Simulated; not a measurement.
The calculation used an electronic-structure code, DFT PBE, scalar-relativistic, plane waves, PAW. Settings: cutoff 420 eV, Γ-centred meshes spaced at most about 0.3 Å⁻¹, and about 0.25 Å⁻¹ or finer for metals (2π included), Gaussian smearing. No spin polarisation.

All energies are static (0 K, no zero-point motion).

Compare these two cells of Zn2GeO3, each relaxed at this level.

A.

```cif
data_structure
_symmetry_space_group_name_H-M 'P-4m2'
_symmetry_Int_Tables_number 115
_cell_length_a 3.0201
_cell_length_b 3.0201
_cell_length_c 8.9093
_cell_angle_alpha 90.000
_cell_angle_beta 90.000
_cell_angle_gamma 90.000
_cell_volume 81.26
loop_
_atom_site_label
_atom_site_type_symbol
_atom_site_symmetry_multiplicity
_atom_site_Wyckoff_symbol
_atom_site_fract_x
_atom_site_fract_y
_atom_site_fract_z
_atom_site_occupancy
Zn1 Zn 2 g 0.00000 0.50000 0.61811 1
Ge1 Ge 1 a 0.00000 0.00000 0.00000 1
O1 O 1 b 0.50000 0.50000 0.00000 1
O2 O 2 g 0.00000 0.50000 0.37454 1
```

B.

```cif
data_structure
_symmetry_space_group_name_H-M 'R-3m:H'
_symmetry_Int_Tables_number 166
_cell_length_a 5.6138
_cell_length_b 5.6138
_cell_length_c 7.6286
_cell_angle_alpha 90.000
_cell_angle_beta 90.000
_cell_angle_gamma 120.000
_cell_volume 208.21
loop_
_atom_site_label
_atom_site_type_symbol
_atom_site_symmetry_multiplicity
_atom_site_Wyckoff_symbol
_atom_site_fract_x
_atom_site_fract_y
_atom_site_fract_z
_atom_site_occupancy
Zn1 Zn 6 c 0.33333 0.66667 0.31678 1
Ge1 Ge 3 a 0.00000 0.00000 0.00000 1
O1 O 9 d 0.33333 0.16667 0.16667 1
```

Question: Which is lower in energy, and by how much?

Answer: A is lower, by 114 meV/atom. A has space group P-4m2 (No. 115), 13.5 Å³/atom and no gap on its mesh; B has space group R-3m (No. 166), 11.6 Å³/atom and no gap. Counting O atoms around Ge and Zn (those within 1.25 times the shortest such distance or 1.15 times the sum of covalent radii), A has Zn 5, Ge 4 and B has Zn 3, Ge 6. In A, around Zn lie 5 O at 2.14–2.17 Å; around Ge lie 4 O at 2.14 Å; O on a site of symmetry -4m2 is surrounded by 4 Ge at 2.14 Å; 1 more site not described. In B, Zn has 3 O at 2.14 Å and 1 Zn at 2.29 Å; Ge is surrounded by 6 O at 2.06 Å; O is surrounded by 2 Ge at 2.06 Å and 2 Zn at 2.14 Å. Both come from invented guesses.

No dispersion correction is applied, so the spacing and binding between layers, chains or molecules are poorly described (P-4m2), and this can change margins and order among such cells. The zero gap of P-4m2 may come from the functional, which often closes small gaps. Cells relaxed within their symmetry can be saddle points.
